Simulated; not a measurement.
Computed with DFT PBE, scalar-relativistic, plane waves, PAW. Settings of the last relaxation (10-atom cell): 420 eV, 12×12×12 k points, Gaussian smearing of 0.10 eV, no spin polarisation.

The zero of energy is the elements' standard structures at the same level; no fitted shifts are applied.

**Question.** Propose a candidate for a tetragonal metal with formula Mg3Zn2Te5, with a formation energy near −0.54 eV/atom and a density near 5.44 g/cm³, in a cell of 10 atoms.

**Answer.** Mg3Zn2Te5, space group I4/mmm (No. 139). Around Mg on a site of symmetry 4mm lie 6 Te at 2.95–2.99 Å; Mg on a site of symmetry 4/mmm has 6 Te at 2.95–3.04 Å; Zn has 6 Te at 2.84–2.95 Å; Te on a site of symmetry 4mm is surrounded by 5 Zn at 2.84–2.95 Å and 1 Mg at 2.99 Å; 2 more sites not described.

Space group I4/mmm (No. 139). a = 4.167 Å, b = 4.167 Å, c = 29.607 Å, α = 90.00°, β = 90.00°, γ = 90.00°
```csv
atom,site,symmetry,x,y,z
Mg,4e,4mm,0.5000,0.5000,0.1011
Mg,2a,4/mmm,0.0000,0.0000,0.0000
Zn,4e,4mm,0.0000,0.0000,0.2019
Te,4e,4mm,0.5000,0.5000,0.2020
Te,4e,4mm,0.5000,0.5000,0.3973
Te,2b,4/mmm,0.5000,0.5000,0.0000
```

| Quantity | Value |
| --- | --- |
| Volume per atom | 25.71 Å³ |
| Density | 5.44 g/cm³ |
| Formation energy | −0.54 eV/atom |
| Gap on the 12×12×12 mesh of the 10-atom cell | 0 eV (a metal) |

It was reached by relaxing an invented guess, and it needn't be the stable form of this composition. Other answers may fit too; this one was computed.

Spin–orbit coupling, which can matter for Te, is left out. The reference form of Te is held partly by dispersion forces, which this level lacks. A structure relaxed within its symmetry needn't be a true minimum.

Wall-clock times with 10 atoms in the input, where recorded: PBE single point, 22 s; PBE cell relaxation, 14 min. They ran on 4 threads of Intel Xeon at 2.5 GHz (Skylake/Cascade Lake). Launch command: `dft run input.yaml --threads 4 --pin off --max-ram 8192MiB --backend cpu --events-out ev --progress --plain --runs-dir out`. Each time covers all that its run computed. The hosts were shared, so the times are rough. The program was a development build.
